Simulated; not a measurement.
**GaSnHPt: reading a single point**

```
Pt Ga H Sn
1.0
     4.05946    0.00000    0.00000
    -2.02973    3.51560    0.00000
     0.00000    0.00000    4.71749
Pt Ga H Sn
1 1 1 1
Direct
  0.00000 0.00000 0.00000
  0.66670 0.33330 0.55090
  0.66670 0.33330 0.87370
  0.33330 0.66670 0.44240
```

Level: PBEsol, no spin polarisation; 420 eV; 10×10×7 Γ-centred mesh; gaussian occupations (width 0.1941 eV); the program, fixed geometry.

Electronic structure: It is a metal, with about 1.7 states/eV a cell as the mean within 0.25 eV of the Fermi level, mostly Pt d (35 %), Sn p (21 %) and Ga p (17 %).
Contacts: Ga–H at 1.52 Å: least valence density 0.77 e/Å³ and ELF 0.58 there. Sn–Ga at 2.40 Å: least valence density 0.51 e/Å³ and ELF 0.51 there. Pt–H at 2.42 Å: least valence density 0.21 e/Å³ and ELF 0.24 there. Both are smooth PAW fields, read partly inside the augmentation spheres.
Charges: Bader charges in e: Ga +0.26, Sn +0.37, H -0.19, Pt -0.44. In the mean Sn gives up most and Pt takes most.
Stress: The pressure is 5.6 GPa (compression positive), so with the atoms held at these fractions the cell would first expand; the forces are large, so a full relaxation may end otherwise. The principal stresses -1.6, 9.2, 9.2 GPa differ, so its shape would change too.
Forces: The largest is on Sn4: 2.72 eV/Å, components (0.00, 0.00, -2.72). It makes 102° with the line to a nearest neighbour, Ga2 at 2.40 Å.

Origin: a known structure type with other elements, at an estimated volume, so it need not be a known compound. Caveats: atoms or cell far from equilibrium; wide smearing.

The run behind this (4 atoms in its input) took 66 s of wall time on one thread (processor not recorded). The program was a development build.
